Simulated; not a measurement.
# linear In chain: how converged is the conductance?, part 2 of 4

Wanted: the settings that a converged conductance needs.

DFT PBE, plane waves, PAW; relaxation of a chain's period (the session's first sound run).

So far. Step 2 (Relaxing the period): The cell's length comes to 2.892 Å with no moment.

## 3. Transmission, lattice sites 14, setting base run

This step: DFT PBE, plane waves, PAW; transmission of a junction in a chain.

System of this step: linear In chain, one atom replaced by C. The cell holds 14 atoms: 13 In and 1 C. Cell: a = 7.500 Å, b = 7.500 Å, c = 39.304 Å, α = 90.0°, β = 90.0°, γ = 90.0°. Vacuum lies along a and b. The structure's axis is c.

The base run has 14 atoms, a box of 7.5 Å, 420 eV and a smearing of 0.05 eV. The cell is read as a scatterer between two semi-infinite leads, named by two sites one period apart, and the states in its potential are matched to the leads' at each energy.

input.yaml reads:

```yaml
crystal:
  lattice:
    - [7.5, 0.0, 0.0]
    - [0.0, 7.5, 0.0]
    - [0.0, 0.0, 39.3038105799]
  atoms:
    - { symbol: In, position: [0.5, 0.5, 0.0] }
    - { symbol: In, position: [0.5, 0.5, 0.073587577] }
    - { symbol: In, position: [0.5, 0.5, 0.147175154] }
    - { symbol: In, position: [0.5, 0.5, 0.220762731] }
    - { symbol: In, position: [0.5, 0.5, 0.294350308] }
    - { symbol: In, position: [0.5, 0.5, 0.367937885] }
    - { symbol: In, position: [0.5, 0.5, 0.441525462] }
    - { symbol: C, position: [0.5, 0.5, 0.5] }
    - { symbol: In, position: [0.5, 0.5, 0.558474538] }
    - { symbol: In, position: [0.5, 0.5, 0.632062115] }
    - { symbol: In, position: [0.5, 0.5, 0.705649692] }
    - { symbol: In, position: [0.5, 0.5, 0.779237269] }
    - { symbol: In, position: [0.5, 0.5, 0.852824846] }
    - { symbol: In, position: [0.5, 0.5, 0.926412423] }
kpoints:
  mp_grid: { grid: [1, 1, 4] }
scf:
  occupations: { method: fermi_dirac, width: 0.05 }
hamiltonian:
  xc: pbe
output:
  transmission:
    e_range: [-2, 2]
    de: 0.035
    kmesh: [1, 1]
    reduced_basis: true
    leads: [[13, 0]]
  write_potential: true
  write_density: true
  volumetric_format: npy
```

Run with:

```bash
$ dft run input.yaml --threads 4 --pin off --max-ram 8192MiB --backend cpu --events-out ev --progress --plain --runs-dir out
```

Numbers of over 12 decimals in the logs are rounded to 6 here.

The log of the run:

```text
[...]
Crystal: 14 atoms, lattice volume = 2210.839 Å³
Basis set: ecut = 420 eV, 43307 PW (Γ)
Bands: 104, of which v1, the nominal top of the filled ones, is band 87 counted from 1 (86 counted from 0)
Symmetry: 16 space group operations
[...]
k-points: 3 of 4
[...]
SCF iter   1: F=—  HF=-73002.562428 eV  |F-HF|=—  |Δ(HF+E_count)|=         —  Δρ=6.00e-3  dr2=3.90e0  ethr=1.77e-3  ⟨swp⟩=5.0  Hψ=1064  notcnv=0
[...]
SCF iter  13: F=-73002.360638 eV  HF=-73002.360638 eV  |F-HF|=1.46e-8  |Δ(HF+E_count)|=   6.45e-8  Δρ=5.88e-7  dr2=2.98e-8  ethr=5.78e-11  ⟨swp⟩=10.7  Hψ=852  notcnv=0
SCF 1 converged in 13 iterations: F = -73002.360638 eV  dr2 = 2.98e-8
[...]
transmission: 49 of 294 steps passed
transmission: 98 of 294 steps passed
[...]
transmission: 294 of 294 steps passed
WARN: The output density's exchange-correlation potential varies sharply where the density is thin. Do not read a vacuum level from v_tot or v_xc, or from such a field of the output density. On a cell that repeats whose density bears no net charge and no dipole along the vacuum's axis use v_es (v_loc + v_h of the components); under efield.dipole_correction with no amplitude use v_es + v_field, which holds any externa [...]
SCF converged after 13 iterations
Free energy (F): -73002.360638 eV
[...]
Internal energy: -73002.103584 eV  (E = F + TS)
E sigma→0 (E₀):  -73002.232111 eV
Entropy (-TS):   -0.257054 eV (-18.361 meV/atom)
Fermi energy:    -1.310965 eV
[...]
--- Band table (eV) ---
  k-point 0: bands = [... 83 lower, -1.4391, -1.3892, -1.3892, -1.3734, -1.1622, -1.1622, -1.1226, -1.0424, ... 13 higher]
  k-point 1: bands = [... 83 lower, -1.4558, -1.4558, -1.3576, -1.3576, -1.2081, -1.2081, -0.9912, -0.9912, ... 13 higher]
  k-point 2: bands = [... 83 lower, -1.4665, -1.4665, -1.3191, -1.3191, -1.2560, -1.2560, -0.9408, -0.9408, ... 13 higher]
--- Transmission ---
  basis      : 497 plane waves across, 49 finite elements along
  points     : 1, standing for a mesh of 1 x 1
  filling    : by the input's occupations and mesh, since the crystals that have channels conduct as metals do. If one of these is a semiconductor, that mesh has misplaced its level
  energies   : 115 from -2.000000 to 1.990000 eV about the Fermi level, 0.035000 eV apart; the leads are filled to 0.000000 eV, and channels, transmission and decay are at -0.005000 eV
  crystal 0  : In1, at the sites [13, 0], period 2.8923 Å, over 37.60 Å; its Hamiltonian steps by up to 5.7 meV
    offset         : up to 0.0000 Å between an atom of the period and one for which it stands
    filled         : 13.1 meV over the level at which it is neutral
    channels       : 3.000000e0 a spin
    conductance    : 4.1304e14 S/m² at 300 K; may be off by some 0.0 % by where its bands' edges are placed, 0.0 % from the distance to neutral
  junction   : crystal 0 to crystal 0, 1.45 to 37.86 Å
    transmission   : 2.101721e0 a spin
    error estimate : 5.792974e-4 a spin from the reduction of the transverse basis, at the most 1.115682e-3 at -0.145000 eV
    conductance    : 2.8147e14 S/m² at 300 K (2.8093e14 on every other energy)
    error estimate : 0.2 % from the energy spacing and 0.0 % from band edges of the leads and from resonances (wavevectors taken as independent; lower de), 0.0 % from the reduction of the transverse basis, 1.1 % from the steps of its leads' Hamiltonians or their offsets (lay more layers), 0.0 % from the distance to neutral
    resistance     : 1.1321e-3 Ω µm² beyond half of each lead's own
```

Run time: 49 s. Hardware: 4 threads of Intel Xeon Platinum 8488C (Sapphire Rapids), shared host; peak memory 3.8 GiB; 2.9 min of CPU time.

In the SCF lines HF is the Harris–Foulkes energy and dr2 the Hartree energy of the density residual, in eV; the loop may stop once dr2 is under the threshold and the program's other checks hold. Hψ counts applications of the Hamiltonian.

This step gave:

- energy at zero smearing: -73002.2321 eV
- transmission at the energy nearest the Fermi level, one spin: 2.102
- channels at the energy nearest the Fermi level, one spin: 3
- step of the lead's Hamiltonian: 5.7 meV
- conductance of the lead as this run defines it: 2.999 G₀
- conductance of the junction: 2.043 G₀

Transmission, one spin against energy, zero at the Fermi level:

```tsv
energy (eV)	transmission, one spin
-2.00	0.923
-1.90	0.898
-1.79	0.610
-1.69	0
-1.58	0
-1.48	0
-1.37	0
-1.23	0.649
-1.12	0.773
-1.02	0.804
-0.92	0.816
-0.81	0.821
-0.70	0.823
-0.60	0.823
-0.49	0.822
-0.39	0.820
-0.28	0.817
-0.18	0.910
-0.07	1.99
-0.01	2.10
0.07	1.96
0.17	1.70
0.28	1.53
0.38	1.44
0.48	1.40
0.59	1.38
0.69	1.38
0.80	1.38
0.91	1.39
1.01	1.40
1.11	1.42
1.22	1.43
1.36	1.46
1.47	1.48
1.57	1.51
1.68	1.54
1.78	1.57
1.89	1.61
1.99	1.66
```

Open channels of the lead, one spin against energy, zero at the Fermi level:

```tsv
energy (eV)	open channels of the lead, one spin
-2.000	1
-1.790	1
-1.615	0
-1.405	0
-1.195	1
-0.985	1
-0.810	1
-0.600	1
-0.390	1
-0.215	1
-0.005	3
0.205	3
0.415	3
0.590	3
0.800	3
1.010	3
1.185	3
1.395	3
1.605	3
1.815	3
```

By hand: the program gives 2.8147 × 10^14 S/m² over the cell's cross-section of 56.25 Å² = 5.625 × 10^-19 m², so one cell conducts 1.583 × 10^-4 S. Divided by G0 = 2e²/h = 7.748 × 10^-5 S this is 2.04 G0, a resistance of 6.32 kΩ.

The conductance is 2.04 G₀, with 3 channels a spin open in the lead. The lead's Hamiltonian steps by 5.7 meV, which the program lets pass, though it counts in the error estimate.

## 4. The open system, lattice sites 8, k-mesh 1×1×6

System of this step: linear In chain, one atom replaced by C. The cell holds 8 atoms: 7 In and 1 C. Cell: a = 7.500 Å, b = 7.500 Å, c = 21.950 Å, α = 90.0°, β = 90.0°, γ = 90.0°. Vacuum lies along a and b. The structure's axis is c.

From the base run, the number of lead atoms is changed: the potential has to level off between the scatterer and its image for the ends to act as leads. Against the base run, the mesh along the wire has 6 points against 4.

input.yaml reads:

```yaml
crystal:
  lattice:
    - [7.5, 0.0, 0.0]
    - [0.0, 7.5, 0.0]
    - [0.0, 0.0, 21.9501774742]
  atoms:
    - { symbol: In, position: [0.5, 0.5, 0.0] }
    - { symbol: In, position: [0.5, 0.5, 0.131765321] }
    - { symbol: In, position: [0.5, 0.5, 0.263530642] }
    - { symbol: In, position: [0.5, 0.5, 0.395295963] }
    - { symbol: C, position: [0.5, 0.5, 0.5] }
    - { symbol: In, position: [0.5, 0.5, 0.604704037] }
    - { symbol: In, position: [0.5, 0.5, 0.736469358] }
    - { symbol: In, position: [0.5, 0.5, 0.868234679] }
kpoints:
  mp_grid: { grid: [1, 1, 6] }
scf:
  occupations: { method: fermi_dirac, width: 0.05 }
hamiltonian:
  xc: pbe
output:
  transmission:
    e_range: [-2, 2]
    de: 0.035
    kmesh: [1, 1]
    reduced_basis: true
    leads: [[7, 0]]
  write_potential: true
  write_density: true
  volumetric_format: npy
```

The log of the run:

```text
[...]
Crystal: 8 atoms, lattice volume = 1234.697 Å³
Basis set: ecut = 420 eV, 24153 PW (Γ)
Bands: 57, of which v1, the nominal top of the filled ones, is band 48 counted from 1 (47 counted from 0)
Symmetry: 16 space group operations
[...]
k-points: 4 of 6
[...]
SCF iter   1: F=—  HF=-39422.885020 eV  |F-HF|=—  |Δ(HF+E_count)|=         —  Δρ=7.90e-3  dr2=3.35e0  ethr=1.77e-3  ⟨swp⟩=6.2  Hψ=787  notcnv=0
[...]
SCF iter  12: F=-39422.703287 eV  HF=-39422.703287 eV  |F-HF|=3.52e-8  |Δ(HF+E_count)|=   4.16e-9  Δρ=9.47e-7  dr2=4.73e-8  ethr=1.05e-10  ⟨swp⟩=2.5  Hψ=456  notcnv=0
SCF 1 converged in 12 iterations: F = -39422.703287 eV  dr2 = 4.73e-8
[...]
transmission: 28 of 168 steps passed
transmission: 56 of 168 steps passed
[...]
transmission: 168 of 168 steps passed
[...]
SCF converged after 12 iterations
Free energy (F): -39422.703287 eV
[...]
Internal energy: -39422.569178 eV  (E = F + TS)
E sigma→0 (E₀):  -39422.636233 eV
Entropy (-TS):   -0.134109 eV (-16.764 meV/atom)
Fermi energy:    -1.449705 eV
[...]
--- Band table (eV) ---
  k-point 0: bands = [... 44 lower, -1.7450, -1.7450, -1.4376, -1.4376, -1.2943, -1.2943, -0.5213, -0.5213, ... 5 higher]
  k-point 1: bands = [... 44 lower, -1.7392, -1.7392, -1.4783, -1.4783, -1.2400, -1.2400, -0.6276, -0.5873, ... 5 higher]
  k-point 2: bands = [... 44 lower, -1.7255, -1.7255, -1.5334, -1.5334, -1.1495, -1.1495, -1.0855, -0.7015, ... 5 higher]
  k-point 3: bands = [... 44 lower, -1.7168, -1.7168, -1.5573, -1.5573, -1.4045, -1.0999, -1.0999, -0.7614, ... 5 higher]
--- Transmission ---
  basis      : 497 plane waves across, 28 finite elements along
  points     : 1, standing for a mesh of 1 x 1
[...]
filled         : 31.8 meV under the level at which it is neutral
    channels       : 3.000000e0 a spin
[...]
junction   : crystal 0 to crystal 0, 1.45 to 20.50 Å
    transmission   : 2.187509e0 a spin
[...]
conductance    : 2.9562e14 S/m² at 300 K (2.9529e14 on every other energy)
[...]
resistance     : 9.5585e-4 Ω µm² beyond half of each lead's own
```

Elapsed: 36 s, on 4 threads; peak memory 1.9 GiB.

The run finished; it serves as a test, and its numbers are not taken as the result.

## 5. The open system, lattice sites 10, k-mesh 1×1×5

System of this step: linear In chain, one atom replaced by C. The cell holds 10 atoms: 9 In and 1 C. Its edges and angles: a = 7.500 Å, b = 7.500 Å, c = 27.735 Å, α = 90.0°, β = 90.0°, γ = 90.0°. Vacuum lies along a and b. The structure's axis is c.

From the base run, the number of lead atoms is changed: the potential has to level off between the scatterer and its image for the ends to act as leads. Against the base run, the mesh along the wire has 5 points against 4.

input.yaml reads:

```yaml
crystal:
  lattice:
    - [7.5, 0.0, 0.0]
    - [0.0, 7.5, 0.0]
    - [0.0, 0.0, 27.7347218428]
  atoms:
    - { symbol: In, position: [0.5, 0.5, 0.0] }
    - { symbol: In, position: [0.5, 0.5, 0.104283439] }
    - { symbol: In, position: [0.5, 0.5, 0.208566879] }
    - { symbol: In, position: [0.5, 0.5, 0.312850318] }
    - { symbol: In, position: [0.5, 0.5, 0.417133758] }
    - { symbol: C, position: [0.5, 0.5, 0.5] }
    - { symbol: In, position: [0.5, 0.5, 0.582866242] }
    - { symbol: In, position: [0.5, 0.5, 0.687149682] }
    - { symbol: In, position: [0.5, 0.5, 0.791433121] }
    - { symbol: In, position: [0.5, 0.5, 0.895716561] }
kpoints:
  mp_grid: { grid: [1, 1, 5] }
scf:
  occupations: { method: fermi_dirac, width: 0.05 }
hamiltonian:
  xc: pbe
output:
  transmission:
    e_range: [-2, 2]
    de: 0.035
    kmesh: [1, 1]
    reduced_basis: true
    leads: [[9, 0]]
  write_potential: true
  write_density: true
  volumetric_format: npy
```

The log of the run:

```text
[...]
Crystal: 10 atoms, lattice volume = 1560.078 Å³
Basis set: ecut = 420 eV, 30469 PW (Γ)
Bands: 73, of which v1, the nominal top of the filled ones, is band 61 counted from 1 (60 counted from 0)
Symmetry: 16 space group operations
[...]
k-points: 3 of 5
[...]
basis      : 497 plane waves across, 35 finite elements along
  points     : 1, standing for a mesh of 1 x 1
[...]
filled         : 10.1 meV under the level at which it is neutral
    channels       : 3.000000e0 a spin
[...]
junction   : crystal 0 to crystal 0, 1.45 to 26.29 Å
    transmission   : 2.014786e0 a spin
[...]
conductance    : 2.7335e14 S/m² at 300 K (2.7306e14 on every other energy)
[...]
resistance     : 1.2357e-3 Ω µm² beyond half of each lead's own
[key lines of the parts left out:]
SCF converged after 13 iterations
Free energy (F): -50615.893663 eV
Fermi energy:    -1.381032 eV
```

The job ended after 38 s (4 threads; peak memory 2.2 GiB).

Side by side:

```tsv
quantity	unsound run	this run	difference
transmission at the energy nearest the Fermi level, one spin	2.1875	2.0148	0.173
step of the lead's Hamiltonian (meV)	65.7	6.8	58.9
conductance of the lead as this run defines it (G₀)	2.9915	2.9965	-0.00501
conductance of the junction (G₀)	2.1462	1.9845	0.162
```

The two runs differ clearly in the step of the lead's Hamiltonian: 65.7 meV against 6.8 meV.

The conductance is 1.98 G₀, with 3 channels a spin open in the lead. The conductance lies -2.9 % from that of the first transmission run. The lead's Hamiltonian steps by 6.8 meV, which the program lets pass, though it counts in the error estimate.

## 6. Transmission between the leads, lattice sites 22, k-mesh 1×1×2

System of this step: linear In chain, one atom replaced by C. The cell holds 22 atoms: 21 In and 1 C. Cell: a = 7.500 Å, b = 7.500 Å, c = 62.442 Å, α = 90.0°, β = 90.0°, γ = 90.0°. Vacuum lies along a and b. The structure's axis is c.

From the base run, the number of lead atoms is changed: the potential has to level off between the scatterer and its image for the ends to act as leads. Against the base run, the mesh along the wire has 2 points against 4.

input.yaml reads:

```yaml
crystal:
  lattice:
    - [7.5, 0.0, 0.0]
    - [0.0, 7.5, 0.0]
    - [0.0, 0.0, 62.4419880542]
  atoms:
    - { symbol: In, position: [0.5, 0.5, 0.0] }
    - { symbol: In, position: [0.5, 0.5, 0.046319348] }
    - { symbol: In, position: [0.5, 0.5, 0.092638696] }
    - { symbol: In, position: [0.5, 0.5, 0.138958044] }
    - { symbol: In, position: [0.5, 0.5, 0.185277393] }
    - { symbol: In, position: [0.5, 0.5, 0.231596741] }
    - { symbol: In, position: [0.5, 0.5, 0.277916089] }
    - { symbol: In, position: [0.5, 0.5, 0.324235437] }
    - { symbol: In, position: [0.5, 0.5, 0.370554785] }
    - { symbol: In, position: [0.5, 0.5, 0.416874133] }
    - { symbol: In, position: [0.5, 0.5, 0.463193482] }
    - { symbol: C, position: [0.5, 0.5, 0.5] }
    - { symbol: In, position: [0.5, 0.5, 0.536806518] }
    - { symbol: In, position: [0.5, 0.5, 0.583125867] }
    - { symbol: In, position: [0.5, 0.5, 0.629445215] }
    - { symbol: In, position: [0.5, 0.5, 0.675764563] }
    - { symbol: In, position: [0.5, 0.5, 0.722083911] }
    - { symbol: In, position: [0.5, 0.5, 0.768403259] }
    - { symbol: In, position: [0.5, 0.5, 0.814722607] }
    - { symbol: In, position: [0.5, 0.5, 0.861041956] }
    - { symbol: In, position: [0.5, 0.5, 0.907361304] }
    - { symbol: In, position: [0.5, 0.5, 0.953680652] }
kpoints:
  mp_grid: { grid: [1, 1, 2] }
scf:
  occupations: { method: fermi_dirac, width: 0.05 }
hamiltonian:
  xc: pbe
output:
  transmission:
    e_range: [-2, 2]
    de: 0.035
    kmesh: [1, 1]
    reduced_basis: true
    leads: [[21, 0]]
  write_potential: true
  write_density: true
  volumetric_format: npy
```

The log of the run:

```text
[...]
Crystal: 22 atoms, lattice volume = 3512.362 Å³
Basis set: ecut = 420 eV, 68721 PW (Γ)
Bands: 167, of which v1, the nominal top of the filled ones, is band 139 counted from 1 (138 counted from 0)
Symmetry: 16 space group operations
[...]
k-points: 2
[...]
basis      : 497 plane waves across, 78 finite elements along
  points     : 1, standing for a mesh of 1 x 1
[...]
filled         : 10.7 meV over the level at which it is neutral
    channels       : 3.000000e0 a spin
[...]
junction   : crystal 0 to crystal 0, 1.45 to 61.00 Å
    transmission   : 2.070325e0 a spin
[...]
conductance    : 2.7877e14 S/m² at 300 K (2.7834e14 on every other energy)
[...]
resistance     : 1.1666e-3 Ω µm² beyond half of each lead's own
[key lines of the parts left out:]
SCF converged after 13 iterations
Free energy (F): -117775.223023 eV
Fermi energy:    -1.248770 eV
```

Elapsed: 1.7 min, on 4 threads; peak memory 6.1 GiB; 5.1 min of CPU time.

Table of transmission, one spin by energy, zero at the Fermi level:

energy (eV), transmission, one spin and a bar:
```
    -2.00       0.92 #############
    -1.90       0.88 #############
    -1.79       0.20 ###
    -1.69       0.00 
    -1.58       0.00 
    -1.48       0.00 
    -1.37       0.00 
    -1.23       0.73 ###########
    -1.12       0.80 ############
    -1.02       0.81 ############
    -0.92       0.81 ############
    -0.81       0.82 ############
    -0.70       0.82 ############
    -0.60       0.82 ############
    -0.49       0.82 ############
    -0.39       0.82 ############
    -0.28       0.82 ############
    -0.18       0.88 #############
    -0.07       1.94 ############################
    -0.01       2.07 ##############################
     0.07       1.99 #############################
     0.17       1.70 #########################
     0.28       1.53 ######################
     0.38       1.44 #####################
     0.48       1.40 ####################
     0.59       1.38 ####################
     0.69       1.38 ####################
     0.80       1.38 ####################
     0.91       1.39 ####################
     1.01       1.40 ####################
     1.11       1.42 #####################
     1.22       1.44 #####################
     1.36       1.46 #####################
     1.47       1.49 ######################
     1.57       1.51 ######################
     1.68       1.54 ######################
     1.78       1.57 #######################
     1.89       1.61 #######################
     1.99       1.66 ########################
```

The conductance is 2.02 G₀, with 3 channels a spin open in the lead. The conductance lies -1.0 % from that of the first transmission run. The lead's Hamiltonian steps by 3.5 meV, which the program lets pass, though it counts in the error estimate.

(Part 2 of 4 ends here.)

[Logs are printed without paths, hosts, clocks, repeated set-up lines and the standing remarks that a program may print on its own settings, such as how far it seeks lower states.]

[Hosts, paths, dates, database ids (printed as entryN), source tags and the programs' standing remarks are cut or masked in the printed files.]
